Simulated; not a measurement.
Computed with an electronic-structure code, DFT PBE, scalar-relativistic, plane waves, PAW. Settings: cutoff 420 eV, Γ-centred meshes spaced at most about 0.3 Å⁻¹, and about 0.25 Å⁻¹ or finer for metals (2π included), Gaussian smearing. No spin polarisation.

All energies are static (0 K, no zero-point motion).

Two forms of Cd2Te were relaxed alike.

A.

```
CELL_PARAMETERS angstrom
6.13859 0.00000 0.00000
0.00000 7.23011 0.00000
0.00000 0.00000 4.46723
ATOMIC_POSITIONS crystal
Cd 0.31338 0.89310 0.50000
Cd 0.68662 0.10690 0.50000
Cd 0.18662 0.39310 0.00000
Cd 0.81338 0.60690 0.00000
Te 0.50000 0.50000 0.50000
Te 0.00000 0.00000 0.00000
```

B.

```
CELL_PARAMETERS angstrom
2.57429 1.48626 7.64957
-2.57429 1.48626 7.64957
0.00000 -2.97253 7.64957
ATOMIC_POSITIONS crystal
Cd 0.85432 0.50000 0.14568
Cd 0.50000 0.14568 0.85432
Cd 0.14568 0.85432 0.50000
Cd 0.00000 0.00000 0.00000
Te 0.39186 0.39186 0.39186
Te 0.60814 0.60814 0.60814
```

Problem. Which form is favoured at zero pressure, and by what margin per atom?

Solution. A is lower, by 16 meV/atom. A has space group Pnnm (No. 58), 33.0 Å³/atom and no gap on its mesh; B has space group R32 (No. 155), 29.3 Å³/atom and no gap. Counting Te atoms around Cd (those within 1.25 times the shortest such distance or 1.15 times the sum of covalent radii; a slash parts the counts of unlike sites), A has Cd 3 and B has Cd 2/6. The lower one is the more open, so pressure narrows the difference. In A, Cd has 1 Cd at 2.76 Å and 3 Te at 3.05–3.06 Å; Te is surrounded by 6 Cd at 3.05–3.06 Å. In B, Cd on a site of symmetry 2 is surrounded by 4 Cd at 2.88 Å, 2 Te at 3.08 Å and 2 Cd at 3.16 Å; Cd on a site of symmetry 32 is surrounded by 6 Te at 3.26 Å; Te is surrounded by 6 Cd at 3.08–3.26 Å. Both come from invented guesses.

For metals, differences of a few meV/atom aren't resolved. These runs have no spin–orbit coupling, which can matter for Te. Cells relaxed within their symmetry can be saddle points.
